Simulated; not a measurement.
The elements of this relaxed trial crystal are hidden behind letters.

```
lattice vectors (Å)
   4.4707    2.5812    3.7447
  -4.4707    2.5812    3.7447
   0.0000   -5.1624    3.7447
fractional positions
X 0.4945 0.4945 0.9941
X 0.4945 0.9941 0.4945
X 0.9941 0.4945 0.4945
Z 0.9713 0.9713 0.9713
Q 0.5083 0.5083 0.5083
Q 0.0059 0.0059 0.5240
Q 0.0059 0.5240 0.0059
Q 0.5240 0.0059 0.0059
```

All numbers below come from DFT PBE, scalar-relativistic, plane waves, PAW. Cutoff 420 eV, Γ-centred 6×6×6 mesh (8-atom cell), Gaussian smearing of 0.01 eV, no spin polarisation.

* Space group: R3m (No. 160)
* Conventional cell: a = 8.941 Å, c = 11.234 Å
* Volume per atom: 32.41 Å³
* Density: 6.01 g/cm³
* Energy over the elements: −0.228 eV/atom
* Gap on the 6×6×6 mesh of the 8-atom cell: 0.22 eV

Energies are uncorrected and count from the elements' standard states at the same level.

Q: X is a p-block element of period 5, Z is a p-block element of period 4 and Q is a p-block element of period 5. Which elements are they?

A: X = Sn, Z = Ge, Q = Te, so the formula is Sn3GeTe4. Density times volume gives a mean mass of 6.01 × 32.41/1.6605 = 117.3 u per atom, and this set has 117.4 u. Sn is surrounded by 6 Te at 3.10–3.28 Å; around Ge lie 3 Te at 2.86 Å and 3 Te at 3.55 Å; Te on a site of symmetry 3m has 3 Sn at 3.10 Å and 3 Sn at 3.28 Å; 1 more site not described. Other sets within the hints have nearly the same mass, so mass alone doesn't settle it; this one was computed.

These runs have no spin–orbit coupling, which can matter for Te. Kohn–Sham gaps at this level usually fall short of measured ones. The missing spin–orbit coupling can work the other way here. This cell was reached by moving the atoms of another relaxed cell at random and relaxing again, last within the group found; it had no such test of its own.

Wall time of the runs with 8 atoms in the input, where recorded: PBE single point, 2.3 s; PBE cell relaxation (2 runs), 18 to 43 s each. They ran on 4 threads of Intel Xeon 6975P-C (Granite Rapids). Launch command: `dft run input.yaml --threads 4 --pin off --max-ram 8192MiB --backend cpu --events-out ev --progress --plain --runs-dir out`. Each time covers all that its run computed. The hosts were shared with other jobs. The program was a development build.
